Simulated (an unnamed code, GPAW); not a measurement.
## A script for ZrO₂ (GLLB-SC)

These are simulated results from GPAW 26.7.0, not measurements. The cell was built from a prototype and was relaxed with r2SCAN in plane waves (unnamed code). It may be hypothetical. It is a single sheet, repeated along a and b, with vacuum along c. All runs are without spin polarisation.

The sheet's in-plane cell has a = 3.131 Å, b = 3.131 Å (γ = 120.0°), and its outermost atoms lie 2.31 Å apart along the normal. Zr is surrounded by 6 O at 2.15 Å; O is surrounded by 3 Zr at 2.15 Å.

GLLB-SC is a model potential. Its fundamental gap is the Kohn-Sham gap plus a derivative discontinuity, which the script evaluates at the band edges among the listed k points. Its total energy isn't variational and serves nothing here.

The script, run.py:

```python
import json
from ase import Atoms
from gpaw import GPAW, PW, FermiDirac

atoms = Atoms(['Zr', 'O', 'O'],
              cell=[[3.130899, -0.0, 0.0], [-1.56545, 2.711438, -0.0], [0.0, -0.0, 29.691257]],
              scaled_positions=[[0.333333, 0.666667, 0.30312], [0.666667, 0.333333, 0.342049], [0.666667, 0.333333, 0.26419]],
              pbc=True)
calc = GPAW(mode=PW(400), xc='GLLBSC', kpts={'size': (6, 6, 1), 'gamma': True},
            occupations=FermiDirac(0.02), maxiter=100, legacy_gpaw=True, txt='gpaw.txt')
atoms.calc = calc
res = {'energy': atoms.get_potential_energy(force_consistent=True)}
res['electrons'] = calc.get_number_of_electrons()
res['k'] = calc.get_ibz_k_points().tolist()
res['levels'] = [calc.get_eigenvalues(kpt=i).tolist() for i in range(len(res['k']))]
points = [[0.0, 0.0, 0.0], [0.5, 0.0, 0.0], [0.333333, 0.333333, 0.0], [0.15625, 0.161458, 0.0], [0.265625, 0.265625, 0.0], [0.233333, 0.233333, 0.0]]
bands = calc.fixed_density(kpts=points, symmetry='off', nbands=round(res['electrons']) // 2 + 6, convergence={'bands': -2}, txt='bands.txt')
res['points'] = [bands.get_eigenvalues(kpt=i).tolist() for i in range(len(points))]
homo, lumo = bands.get_homo_lumo()
potential = calc.hamiltonian.xc.response.calculate_discontinuity_potential(homo, lumo)
res['discontinuity'] = bands.hamiltonian.xc.response.calculate_discontinuity(potential)
json.dump(res, open('results.json', 'w'))
print('free energy (eV):', round(res['energy'], 5))
```

Command: `python run.py`.

The log gpaw.txt, trimmed of paths, versions and times, then the last line on the terminal. An iter line gives the energy in eV and the logarithms of the changes of orbitals (plane waves alone) and density (c: converged):

```
___ ___ ___ _ _ _
 |   |   |_  | | | |

 | | | | | . | | | |

 |__ |  _|___|_____|  26.7.0
 |___|_|

Input parameters:
  kpts: {gamma: True,
         size: (6, 6, 1)}
  maxiter: 100
  mode: {ecut: 400.0,
         name: pw}
  occupations: {fixmagmom: False,
                name: fermi-dirac,
                width: 0.02}
  xc: GLLBSC

System changes: positions, numbers, cell, pbc, initial_charges, initial_magmoms

Initialize ...

species:
  Zr:
    name:    Zirconium
    Z:       40.0
    valence: 12
    core:    28
    charge:  0.0  # [|e|]
    compensation charges:
      type: gauss
      rc: 0.40  # [Å]
      lmax: 2
    cutoffs:
      filter: 2.39  # [Å]
      core: 1.59  # [Å]
    projectors
    | kind |    occ | energy [eV] | rcut [Å] |

    |------|--------|-------------|----------|

    |   4s |  2.000 |     -54.225 |    1.323 |

    |   5s |  2.000 |      -5.327 |    1.323 |

    |   4p |  6.000 |     -32.363 |    1.334 |

    |   5p |  0.000 |      -2.090 |    1.334 |

    |   4d |  2.000 |      -4.018 |    1.244 |

    |    d |        |      23.193 |    1.244 |

    Using partial waves for Zr as LCAO basis

  O:
    name:    Oxygen
    Z:       8.0
    valence: 6
    core:    2
    charge:  0.0  # [|e|]
    compensation charges:
      type: gauss
      rc: 0.21  # [Å]
      lmax: 2
    cutoffs:
      filter: 1.17  # [Å]
      core: 0.83  # [Å]
    projectors
    | kind |    occ | energy [eV] | rcut [Å] |

    |------|--------|-------------|----------|

    |   2s |  2.000 |     -28.986 |    0.688 |

    |   2p |  4.000 |     -13.358 |    0.598 |

    |    s |        |      -1.774 |    0.688 |

    |    p |        |      13.853 |    0.598 |

    |    d |        |       0.000 |    0.619 |

    Using partial waves for O as LCAO basis

Reference energy: -101904.634916  # eV

Spin-paired calculation

Convergence criteria:
 Maximum [total energy] change in last 3 cyles: 0.0005 eV / valence electron
 Maximum integral of absolute [dens]ity change: 0.0001 electrons / valence electron
 Maximum integral of absolute [eigenst]ate change: 4e-08 eV^2 / valence electron
 Maximum number of scf [iter]ations: 100
 (Square brackets indicate name in SCF output, whereas a 'c' in
 the SCF output indicates the quantity has converged.)

Symmetries present (total): 1

  ( 1  0  0)
  ( 0  1  0)
  ( 0  0  1)

36 k-points: 6 x 6 x 1 Monkhorst-Pack grid + [1/12,1/12,0.000000]
20 k-points in the irreducible part of the Brillouin zone
       k-points in crystal coordinates                weights
   0:     0.00000000    0.00000000    0.00000000          1/36
   1:     0.00000000    0.16666667    0.00000000          2/36
   2:     0.00000000    0.33333333    0.00000000          2/36
   3:     0.00000000    0.50000000    0.00000000          1/36
   4:     0.16666667   -0.33333333    0.00000000          2/36
   5:     0.16666667   -0.16666667    0.00000000          2/36
   6:     0.16666667    0.00000000    0.00000000          2/36
   7:     0.16666667    0.16666667    0.00000000          2/36
   8:     0.16666667    0.33333333    0.00000000          2/36
   9:     0.16666667    0.50000000    0.00000000          2/36
          ...
  19:     0.50000000    0.50000000    0.00000000          1/36

Wave functions: Plane wave expansion
  Cutoff energy: 400.000 eV
  Number of coefficients (min, max): 4533, 4605
  Pulay-stress correction: 0.000000 eV/Ang^3 (de/decut=0.000000)
  Using FFTW library
  ScaLapack parameters: grid=1x1, blocksize=None
  Wavefunction extrapolation:
    Improved wavefunction reuse through dual PAW basis

Occupation numbers: Fermi-Dirac:
  width: 0.0200  # eV

Eigensolver
   Davidson(niter=2)

Densities:
  Coarse grid: 15*15*140 grid
  Fine grid: 30*30*280 grid
  Total Charge: 0.000000

Density mixing:
  Method: separate
  Backend: msr1
  Linear mixing parameter: 0.05
  old densities: 10
  Width of damping distribution: 1.1
  Damping of long wavelength oscillations: 20

Hamiltonian:
  XC and Coulomb potentials evaluated on a 30*30*280 grid
  Using the GLLBSC Exchange-Correlation functional
  External potential:
    NoExternalPotential

XC parameters: GLLBSC functional being used consists of
  -----------------------------------------------------------------------
  | Weight | Module     | Description                                   |

  -----------------------------------------------------------------------
  |  1.000 | SCREENING  | GGA_X_PBE_SOL with 2 nearest neighbor stencil |

  |  1.000 | RESPONSE   | eps=0.0500 eV                                 |

  |  1.000 | XC         | GGA_C_PBE_SOL with 2 nearest neighbor stencil |

  -----------------------------------------------------------------------

Total number of cores used: 1

Number of atoms: 3
Number of atomic orbitals: 21
Number of bands in calculation: 19
Number of valence electrons: 24
Bands to converge: occupied

... initialized

Initializing position-dependent things.

Density initialized from atomic densities
Creating initial wave functions:
  19 bands from LCAO basis set
Positions:
   0 Zr    -0.000002    1.807626    9.000014    ( 0.0000,  0.0000,  0.0000)
   1 O      1.565451    0.903812   10.155865    ( 0.0000,  0.0000,  0.0000)
   2 O      1.565451    0.903812    7.844133    ( 0.0000,  0.0000,  0.0000)

Unit cell:
           periodic     x           y           z      points  spacing
  1. axis:    yes    3.130899   -0.000000    0.000000    15     0.1808
  2. axis:    yes   -1.565450    2.711438   -0.000000    15     0.1808
  3. axis:    yes    0.000000   -0.000000   29.691257   140     0.2121

  Lengths:   3.130899   3.130899  29.691257
  Angles:   90.000000  90.000000 120.000009

Effective grid spacing dv^(1/3) = 0.2000

iter:   1   -33.439095
iter:   2   -32.015492   -0.69  -0.82
iter:   3   -22.983680   +0.46  -0.84
iter:   4   -23.186610   -0.96  -1.05
iter:   5   -24.581902   -0.81  -1.39
iter:   6   -22.574300   -1.31  -1.31
iter:   7   -22.308147   -1.56  -2.06
iter:   8   -22.451787   -2.44  -2.27
iter:   9   -22.436726   -3.23  -2.78
iter:  10   -22.434920   -3.90  -2.95
iter:  11   -22.440928c  -4.30  -3.08
iter:  12   -22.442716c  -4.85  -3.66
iter:  13   -22.440547c  -5.50  -3.83
iter:  14   -22.440233c  -5.95  -4.20c
iter:  15   -22.440297c  -6.40  -4.46c
iter:  16   -22.440204c  -6.83  -4.71c
iter:  17   -22.440295c  -7.32  -4.96c
iter:  18   -22.440315c  -7.76c -5.18c

Converged after 18 iterations.

Energy contributions relative to reference atoms: (reference = -101904.634916)

Kinetic:        +15.917435
Potential:      -13.691450
External:        +0.000000
XC:             -24.388256
Entropy (-ST):   -0.000000
Local:           -0.278045
SIC:             +0.000000
--------------------------
Free energy:    -22.440315
Extrapolated:   -22.440315

GLLBSC response reference energy: -8.68829 eV (from HOMO)

Showing only first 2 kpts
 Kpt  Band  Eigenvalues  Occupancy
  0    10    -10.29410    2.00000
  0    11     -8.85732    2.00000
  0    12     -3.93284    0.00000
  0    13     -2.06237    0.00000

  1    10    -10.50671    2.00000
  1    11     -8.73371    2.00000
  1    12     -4.48163    0.00000
  1    13     -2.01089    0.00000

Fermi level: -6.58780

Gap: 2.982 eV
Transition (v -> c):
  (s=0, k=11, n=11, [0.33, -0.17, 0.00]) -> (s=0, k=14, n=12, [0.33, 0.33, 0.00])
Direct/indirect transitions are different
Direct gap: 3.236 eV
Transition at: (s=0, k=13, n=11, [0.33, 0.17, 0.00])

free energy (eV): -22.44032
```

The gap in the log is over the mesh alone; results.json adds the listed points. GLLB-SC gives a gap of 3.95 eV (2.980 eV Kohn-Sham over the listed points plus 0.970 eV discontinuity). On the same cell, plane-wave PBE (unnamed code, 12×12×1 k points and the special points) gives a gap of 1.72 eV and r2SCAN a gap of 2.13 eV; on shared hosts these took about 11 and 26 core-seconds on the 3-atom cell. Semilocal gaps usually lie below measured ones.
